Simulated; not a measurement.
# Mg₂ZnO₃ (Immm) at 2 levels of theory

One geometry, relaxed with PBE; plane waves with PAW potentials, scalar-relativistic. No spin polarisation. Gaps are the least over mesh and band path; pressure is positive in compression.

```cif
data_structure
_symmetry_space_group_name_H-M 'Immm'
_symmetry_Int_Tables_number 71
_cell_length_a 3.0302
_cell_length_b 4.2773
_cell_length_c 9.0739
_cell_angle_alpha 90.000
_cell_angle_beta 90.000
_cell_angle_gamma 90.000
_cell_volume 117.61
loop_
_atom_site_label
_atom_site_type_symbol
_atom_site_symmetry_multiplicity
_atom_site_Wyckoff_symbol
_atom_site_fract_x
_atom_site_fract_y
_atom_site_fract_z
_atom_site_occupancy
Mg1 Mg 4 i 0.50000 0.50000 0.66559 1
Zn1 Zn 2 c 0.50000 0.50000 0.00000 1
O1 O 2 b 0.50000 0.00000 0.00000 1
O2 O 4 j 0.50000 0.00000 0.67107 1
```

```tsv
level	cutoff (eV)	k mesh	gap (eV)	pressure (GPa)
PBE	420	10×10×10	2.69	0.0
```

**Question.** What comes out on the same cell with r2SCAN?

**Answer.**
```tsv
level	cutoff (eV)	k mesh	gap (eV)	pressure (GPa)
r2SCAN	500	10×10×10	3.39	-6.1
```

It was reached by relaxing an invented guess, and it needn't be the stable form of this composition.

Wall-clock times with 6 atoms in the input, where recorded: PBE cell relaxation, 32 s; PBE single point, 67 s; r2SCAN single point, 97 s. They ran on one thread of Intel Xeon 6975P-C (Granite Rapids). Each time covers all that its run computed. The hosts were shared, so the times are rough. The program was a development build.
